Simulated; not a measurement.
**ZrSe2: a single-point run**

Wanted: a converged single-point run for ZrSe2, and a check of what comes out. The structure is shown as the input types it.

Computed with an electronic-structure code (density functional or hybrid calculation with the settings of its input, plane waves, unless a step's input says otherwise).

6 further runs of the same task are left out: 6 that didn't finish.

**1. The structure to begin with**

It takes space group P-3m1 (No. 164, trigonal). Conventional cell: a = 3.788 Å, b = 3.788 Å, c = 6.180 Å, α = 90.00°, β = 90.00°, γ = 120.00°. Zr (site symmetry -3m) is surrounded by 6 Se at 2.69 Å. Around Se (site symmetry 3m) lie 3 Zr at 2.69 Å.

Coordinates:

```cif
data_structure
_symmetry_space_group_name_H-M 'P-3m1'
_symmetry_Int_Tables_number 164
_cell_length_a 3.7881
_cell_length_b 3.7881
_cell_length_c 6.1801
_cell_angle_alpha 90.000
_cell_angle_beta 90.000
_cell_angle_gamma 120.000
_cell_volume 76.80
loop_
_atom_site_label
_atom_site_type_symbol
_atom_site_symmetry_multiplicity
_atom_site_Wyckoff_symbol
_atom_site_fract_x
_atom_site_fract_y
_atom_site_fract_z
_atom_site_occupancy
Zr1 Zr 1 a 0.00000 0.00000 0.00000 1
Se1 Se 2 d 0.33333 0.66667 0.25381 1
```

**2. The run**

Contents of input.yaml:

```yaml
crystal:
  lattice:
    - [3.7881123217, 0.0, 0.0]
    - [-1.8940561609, 3.280601503, 0.0]
    - [0.0, 0.0, 6.1800626954]
  atoms:
    - { symbol: Zr, position: [0.0, 0.0, 0.0] }
    - { symbol: Se, position: [0.3333333333, 0.6666666667, 0.2538098229] }
    - { symbol: Se, position: [0.6666666667, 0.3333333333, 0.7461901771] }
kpoints:
  mp_grid: { grid: [2, 4, 6] }
hamiltonian:
  xc: pbe
scf:
  occupations: { method: fixed }
  n_extra_bands: 4
output:
  forces: true
  stress: true
  eigenvalues: true
```

Launch:

```bash
dft run input.yaml --threads 4 --pin off --max-ram 3686MiB --backend cpu --events-out ev --progress --plain --runs-dir out
```

Q: Will this input give a usable result? If not, why, and what should change?

The run converged and reported no error, with warnings (symmetry narrowed by mesh). Its log warns: «crystal.symmetry: narrowed to the stabiliser of the k-point mesh — unitary ops 12 → 4; excluded 8 operations that carry a point of the 2×4×6 mesh (shift [0, 0 ...»

In the input, kpoints.mp_grid.grid is [2, 4, 6]. The mesh doesn't respect the lattice's symmetry: fewer operations survive, and spurious anisotropy appears.

Run again and compare: set kpoints.mp_grid.grid to [4, 4, 4].

Run times: of two timed runs behind this (inputs of 3 atoms), the shorter took 0.72 s of wall time and the longer 13 s, on 4 threads of Arm Neoverse V2. The hosts were shared with other jobs. The program was a development build.
